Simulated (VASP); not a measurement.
# TiO₂: G0W0 on PBE, by vacuum

TiO₂, sheet, 3 atoms in the cell. PBE, GW; PAW potentials O_GW, Ti_sv_GW (PBE set).

| Vacuum (Å) | Quasiparticle gap on the mesh (eV) | Gap of the starting point on the mesh (eV) | Quasiparticle gap at the zone centre (eV) | Starting gap at the zone centre (eV) | Correction of the gap between the band edges on the mesh (eV) |
|---|---|---|---|---|---|
| 6 | 5.14 | 2.70 | 5.29 | 2.87 | 2.44 |
| 9 | 5.32 | 2.70 | 5.47 | 2.87 | 2.62 |
| 12 | 5.46 | 2.70 | 5.60 | 2.87 | 2.75 |
| 15 | 5.56 | 2.70 | 5.71 | 2.87 | 2.86 |

Limits: the sum over empty states is short: their number is 0.6 times that of the plane waves under the response cutoff; the gaps are those between levels on the mesh, so a band edge that lies off it isn't seen; the Coulomb term isn't truncated, so periodic images screen the sheet at any of these heights, and a lone sheet's gap is wider.

## Input of the first row

INCAR.step1:
```
PREC = Accurate
ENCUT = 500
ISMEAR = 0
SIGMA = 0.05
LASPH = True
LREAL = False
GGA = PE
ALGO = Normal
EDIFF = 1E-8
NELM = 150
LWAVE = True
LCHARG = False
KPAR = 4
```

INCAR.step2, as INCAR.step1 but for:
```
- ALGO = Normal
- NELM = 150
+ ALGO = Exact
+ NELM = 1
+ ISTART = 1
+ NBANDS = 72
+ LOPTICS = True
```

INCAR.step3:
```
PREC = Accurate
ENCUT = 500
ISMEAR = 0
SIGMA = 0.05
LASPH = True
LREAL = False
GGA = PE
ALGO = EVGW0
NBANDS = 72
NBANDSGW = 16
ENCUTGW = 80
NOMEGA = 48
PRECFOCK = Fast
ISTART = 1
LWAVE = False
LCHARG = False
NELMGW = 1
KPAR = 4
```

KPOINTS:
```
k-points
0
Gamma
  6 6 1
```

POSCAR:
```
TiO2
1.0
    2.9946624030      0.0000000000      0.0000000000
    1.4973312015      2.5934537167      0.0000000000
    0.0000000000      0.0000000000      7.9352701430
O Ti
2 1
Direct
    0.0000000000      0.0000000000      0.6219410372
    0.6666666667      0.6666666667      0.3780589628
    0.3333333333      0.3333333333      0.5000000000
```

Commands (each step's output is kept before the next begins):
```
cat potpaw_PBE.64/O_GW/POTCAR potpaw_PBE.64/Ti_sv_GW/POTCAR > POTCAR
cp INCAR.step1 INCAR
mpirun -np 4 vasp_std > vasp.out
cp INCAR.step2 INCAR
mpirun -np 4 vasp_std > vasp.out
cp INCAR.step3 INCAR
mpirun -np 4 vasp_std > vasp.out
```

VASP 6.6.1 took 80 s on 4 cores (AMD EPYC 7R43 (Zen 3)), a shared host.
